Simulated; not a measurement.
## K, simple cubic: geometry optimisation

Level of theory: DFT, PBEsol, plane waves (420 eV) with PAW, scalar-relativistic. (PAW data from PBE, frozen cores regenerated.)

k-point mesh 8×8×8, Fermi-Dirac smearing 0.1 eV, no spin polarisation. Cell and atoms relax.

Starting structure:

```yaml
crystal:
  lattice:
    - [4.254849614, 0.0, 0.0]
    - [0.0, 4.254849614, 0.0]
    - [0.0, 0.0, 4.254849614]
  atoms:
    - { symbol: K, position: [0.0, 0.0, 0.0] }
hamiltonian:
  xc: pbesol
  pseudopotentials:
    kind: paw
    paw:
      K: "pseudopotentials/K.paw"
basis:
  ecutwfc: 420
  fft_grid_basis: typed
kpoints:
  mp_grid: { grid: [8, 8, 8], shift: [0, 0, 0] }
magnetization:
  spin_polarized: false
scf:
  occupations: { method: fermi_dirac, width: 0.1 }
relax:
  max_steps: 60
  f_tol: 0.01
  cell: {}
```

The pressure at the start is 0.0 GPa. By how much does the volume change?

From 77.03 to 77.03 Å³ per atom, 0.0 %. The final cell has a = 4.255 Å.

How much energy does the relaxation gain?

0.0 meV per atom.

Cost: the PBEsol relaxation behind this took 1.4 s (wall time) on 2 threads of Arm Neoverse V1. The host was shared with other jobs. The program was a development build.
